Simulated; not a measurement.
Input

```yaml
crystal:
  lattice:
    - [0.0, 2.4634331982, 2.4634331982]
    - [2.4634331982, 0.0, 2.4634331982]
    - [2.4634331982, 2.4634331982, 0.0]
  atoms:
    - { symbol: Co, position: [0.125, 0.125, 0.125], spin: 1.7 }
    - { symbol: Co, position: [0.875, 0.875, 0.875], spin: 1.7 }
hamiltonian:
  xc: r2scan
  pseudopotentials:
    kind: paw
    paw:
      Co: "pseudopotentials/Co.paw"
basis:
  ecutwfc: 500
  fft_grid_basis: typed
kpoints:
  mp_grid: { grid: [11, 11, 11], shift: [0, 0, 0] }
magnetization:
  spin_polarized: true
scf:
  occupations: { method: fermi_dirac, width: 0.05 }
relax:
  max_steps: 60
  f_tol: 0.01
  cell: {}
```

Terminal output

```
Engine: dft, x86_64-unknown-linux-gnu
Pseudopotentials: kind: paw
Pseudopotential: Co, paw, valence charge 17, recommended cutoff 500 eV (meta_gga) 
Functional definition: r2SCAN
  parameter k0 = 0.174
  parameter k1 = 0.065
  parameter a1 = 4.9479
  exchange = r2scan_x(k0 = k0, k1 = k1, a1 = a1)
  correlation = r2scan_c
Crystal: 2 atoms, lattice volume = 29.899 Å³
Basis set: ecut = 500 eV, 749 PW (Γ), exchange–correlation on 108×108×108 points (64 copies of the dense FFT grid, shifted against one another)
Bands: 23, of which v1, the nominal top of the filled ones, is band 17 counted from 1 (16 counted from 0)
Symmetry: 48 space group operations
Space group: Fd-3m (ITA 227), of the structure as read, at distance tolerance 3.1e-5 Å
Magnetic group: BNS 227.128 (UNI 1630), of the structure as read, at distance tolerance 3.1e-5 Å
k-points: 56 of 1331
Non-local potential: Co, projectors of the file, l = 0: 3, l = 1: 2, l = 2: 3, l = 3: 1
PAW form: soft (Blöchl's): semilocal exchange-correlation on the pseudo side does not see the compensation charge
PAW frozen core: Co, regenerated for the run's functional (the file was generated under x = pbe(κ = 0.804, μ = 0.2195149727645171), c = pbe(β = 0.06672455060314922))
PAW one-centre angular grid: Co, 590 points (default); XC on 160 Gauss nodes
Initial density: superposition of atomic densities (chi_scale 0.1, normalization cell)
Starting moments: Σ|m| = 3.4 μB on 2 of 2 sites
Initial wavefunctions: pseudopotential atomic-orbital guess
Functional: x = r2scan, c = r2scan; τ floored in thin density (d = 2e-4 eV/Å³)
iter 1 solved again at ethr=8.00e-4 eV; its pass at ethr=3.10e-3 eV (dr2=2.72e-1 eV) is discarded
SCF iter   1: F=—  HF=-10257.729372 eV  |F-HF|=—  |Δ(HF+E_count)|=         —  Δρ=6.82e-2 (↑3.88e-2 ↓6.82e-2)  dr2=2.84e-1  dr2_τ=9.83e-3  dr2_m=7.12e-1  M=3.605 μB ∫|m|=3.691 μB  β_m=1.00  ethr=8.00e-4  ⟨swp⟩=3.0  Hψ=15368  notcnv=0
Mixer restart at iter 1: flushing history
spin=Collinear: Kerker preconditioning applied to the charge; magnetization (m = ρ↑ − ρ↓) channel mixes plain (no charge-response kernel on spin).
SCF iter   2: F=—  HF=-10257.821734 eV  |F-HF|=—  |Δ(HF+E_count)|=         —  Δρ=7.01e-2 (↑2.55e-2 ↓7.01e-2)  dr2=4.91e-1  dr2_τ=1.12e-2  dr2_m=5.43e-1  M=4.107 μB ∫|m|=4.369 μB  β_m=1.00  ethr=8.00e-4  ⟨swp⟩=4.1  Hψ=6207  notcnv=0  defer=2
...
SCF iter   7: F=—  HF=-10260.367870 eV  |F-HF|=—  |Δ(HF+E_count)|=  6.98e-10  Δρ=1.89e-6 (↑1.02e-6 ↓1.89e-6)  dr2=1.39e-9  dr2_τ=5.82e-12  dr2_m=6.25e-11  M=3.681 μB ∫|m|=4.135 μB  β_m=1.00  ethr=1.14e-11  ⟨swp⟩=1.0  Hψ=2576  notcnv=0  κ⁻¹=1.8e-7(r=6)
SCF iter   8: F=—  HF=-10260.367870 eV  |F-HF|=—  |Δ(HF+E_count)|=  3.80e-10  Δρ=2.10e-7 (↑8.08e-8 ↓2.10e-7)  dr2=1.26e-11  dr2_τ=5.14e-13  dr2_m=2.82e-12  M=3.681 μB ∫|m|=4.135 μB  β_m=1.00  ethr=4.10e-12  ⟨swp⟩=2.1  Hψ=3639  notcnv=0  κ⁻¹=1.0e-7(r=7)
SCF iter   9: F=-10260.367870 eV  HF=-10260.367870 eV  |F-HF|=5.46e-12  |Δ(HF+E_count)|=  3.64e-12  Δρ=2.35e-7 (↑9.16e-8 ↓2.35e-7)  dr2=1.81e-11  dr2_τ=7.29e-14  dr2_m=1.99e-12  M=3.681 μB ∫|m|=4.135 μB  ethr=1.00e-12  ⟨swp⟩=4.1  Hψ=10701  notcnv=0
SCF 7 converged in 9 iterations: F = -10260.367870 eV  dr2 = 1.81e-11
relax step   7: F+E_penalty+E_count = -10260.36786983 eV  Δ(F+E_penalty+E_count) = -1.392e-5 eV  max|allowed force component| = 1.180e-16 eV/Å  Δτ_max = 0.0000 Å  P = +0.001 GPa  Ω = 31.903 Å³  stress off target by 8.46e-4 GPa  SCF on the basis re-selected at this cell (its energy is not comparable with the rows above)  (9 SCF iters)
basis re-selected at this cell: Δ(F+E_penalty+E_count) = -1.392e-5 eV, ΔP = +0.001 GPa vs the last step (what re-selecting the basis moved, of the pressure what is left beyond the Pulay correction that the steps carried, after the strain that the cell walked since its last selection, with what the two solves' SCF thresholds leave and, on support functions, any second-order correction that the steps lacked; it is no measure of the basis error at this ecutwfc). This SCF's stress stands 8.46e-4 GPa from its target on what of the cell is left free (relax.cell.stress_tol is 5.00e-2 GPa) and its largest allowed force component is 1.18e-16 eV/Å (relax.f_tol is 1.00e-2 eV/Å): within both
SCF converged after 9 iterations
Stability not checked: this state was not tested for a lower state beside it, because the mixer in use, unlike msr1, does not test its closes by its own steps (another_mixer; see scf.mixing.algorithm and scf.lower_state_search)
Magnetization: 3.6813 μB (18.8407 up, 15.1593 down)
Absolute magnetization: 4.1397 μB (∫|ρ↑−ρ↓|, with the PAW one-centre terms)
Spin contamination: 0.1371 ħ² per cell (⟨S²⟩ above its minimum at these occupations)
Per-site moments (μB) at R_I (Å): [(1.9184381512938815, 0.899268472739296), (1.9184381512938815, 0.899268472739296)]
Free energy (F): -10260.367870 eV
Harris-Foulkes:  -10260.367870 eV  (|F-HF|=5.46e-12)
Internal energy: -10260.354055 eV  (E = F + TS)
E sigma→0 (E₀):  -10260.360962 eV
Entropy (-TS):   -0.013815 eV (-6.907 meV/atom)
Fermi energy:    11.374803 eV
--- Per-component energies (eV) ---
  E_band       = -781.394605
  E_kinetic    = 909.835107
  E_local      = -7384.490368  (includes V_loc(G=0)·N_el)
  E_nonlocal   = 921.194464
  E_hartree    = 3114.448086
  E_xc         = -311.866108
  E_vxc        = -455.211851  (∫ρ·V_xc dr)
  E_paw        = -3056.265664  (= ΣΔE_a)
  E_vpaw       = -1031.086777  (= ΣTr[D̂ρ^β])
  E_aug_tail   = 0.000069  (compensation charges beyond the density's cutoff)
  E_vtau       = 29.469047  (kinetic-family band-sum trace: ∫τ·v_τ [+ j·A + Jᵃ·Aᵃ] dr)
  E_ewald      = -4452.619228
  E_core_change = -0.590412  (= ΣΔE_core)
  E_smearing   = -0.013815  (= −TS)
  E_closure    = -0.000000  (closes the sum)
  Σ components = -10260.367870   (vs F -10260.367870, Δ=0.00e0)
--- Forces (eV/Å), atoms counted from 1 ---
  atom   1  Co    -0.00000000    -0.00000000    -0.00000000
  atom   2  Co     0.00000000     0.00000000     0.00000000
  max |Σ_I F_I| component: 4.63e-18 eV/Å
--- Stress (GPa, compression-positive) ---
        0.000846       0.000000       0.000000
       -0.000000       0.000846      -0.000000
        0.000000      -0.000000       0.000846
  P = ⅓ Tr σ = 0.0008 GPa (0.008 kbar)
--- Relaxed structure (5 steps of the walk, 5 accepted, 2 SCFs on fresh bases) ---
  F+E_penalty+E_count = -10260.36786983 eV   max|allowed force component| = 1.180e-16 eV/Å   (the final SCF, on the basis selected at the relaxed cell)
  cell:  # Å, volume = 31.9032 Å³
    - [8.080941843005408e-34, 2.5172988839261885, 2.5172988839261885]
    - [2.5172988839261885, 1.2340351546318426e-34, 2.5172988839261885]
    - [2.5172988839261885, 2.5172988839261885, 7.356443372493008e-34]
  atoms:
    - { symbol: Co, position: [0.125, 0.125, 0.125] }
    - { symbol: Co, position: [0.875, 0.875, 0.875] }
```

Command:

```sh
dft run input.yaml --threads 1 --pin off --max-ram 3584MiB --backend cpu --events-out ev --progress --plain --runs-dir out
```

On 1 thread of Intel(R) Xeon(R) Platinum 8259CL CPU @ 2.50GHz (Skylake/Cascade Lake) (shared host) this took about 130 s of wall time and 130 s of CPU time.
